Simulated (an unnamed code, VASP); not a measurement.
This is a calculation of TePt for the unnamed code.

Contents of input.yaml:

```yaml
crystal:
  lattice:
    - [4.0324421277, 0.0, 0.0]
    - [-2.016221069, 3.4921973271, 0.0]
    - [0.0, 0.0, 3.9354637342]
  atoms:
    - { symbol: Pt, position: [0.0, 0.0, 0.0] }
    - { symbol: Te, position: [0.6666666667, 0.3333333333, 0.5] }
hamiltonian:
  xc: pbe
  pseudopotentials: { kind: paw }
kpoints:
  mp_grid: { grid: [8, 8, 7] }
scf:
  occupations: { method: fermi_dirac, width: 0.05 }
output:
  forces: true
  stress: true
  eigenvalues: true
```

Potentials or basis: unnamed-code PAW.

The run is started by

```sh
$ dft run input.yaml --threads 1 --pin off --max-ram 3584MiB --backend cpu --events-out ev --progress --plain --runs-dir out
```

Task: Translate it to VASP 6.6.1. Potentials there: VASP PAW PBE potentials, release 64 (Pt, Te).

Result: As run (the cutoff follows the program's own potentials):

INCAR

```
SYSTEM = TePt
PREC = Accurate
ENCUT = 520
EDIFF = 1E-7
ISMEAR = -1
SIGMA = 0.05
LREAL = .FALSE.
LASPH = .TRUE.
NELM = 100
ALGO = Normal
ISIF = 2
LWAVE = .FALSE.
LCHARG = .FALSE.
GGA = PE
NBANDS = 15
```

The input KPOINTS:

```
Automatic mesh
0
G
  8 8 7
  0 0 0
```

POSCAR

```
TePt
1.0
    4.0324421277      0.0000000000      0.0000000000
   -2.0162210690      3.4921973271      0.0000000000
    0.0000000000      0.0000000000      3.9354637342
Pt Te
1 1
Direct
    0.0000000000      0.0000000000      0.0000000000
    0.6666666667      0.3333333333      0.5000000000
```

Potentials or basis: VASP PAW PBE potentials, release 64 (Pt, Te).

Run with:

```bash
$ cat potpaw_PBE.64/Pt/POTCAR potpaw_PBE.64/Te/POTCAR > POTCAR
$ mpirun -np 1 vasp_std > vasp.out
```

Both were run:

|  | VASP | unnamed code | unnamed code less VASP |
| --- | --- | --- | --- |
| gap on the k mesh at the Fermi level (eV) | none | none | - |
| pressure (GPa) | -13.7 | -13.6 | +0.13 |
| largest component of the traceless stress (GPa) | 3.67 | 3.64 | -0.025 |

A gap of «none» marks a metal or a gap that the smearing closes. The two sets of potentials don't hold the same shells in valence.

Spin-orbit coupling is left out, which matters for the levels of Pt, Te.

Cost of the runs:

- unnamed code: 2.3 s of wall time on 1 thread of an Intel Xeon at 2.3 GHz, started by `dft run input.yaml --threads 1 --pin off --max-ram 3584MiB --backend cpu --events-out ev --progress --plain --runs-dir out`.

Each run was timed once on a host shared with other jobs, which can slow it. A run may also have computed things that aren't shown. The unnamed code was a development build.
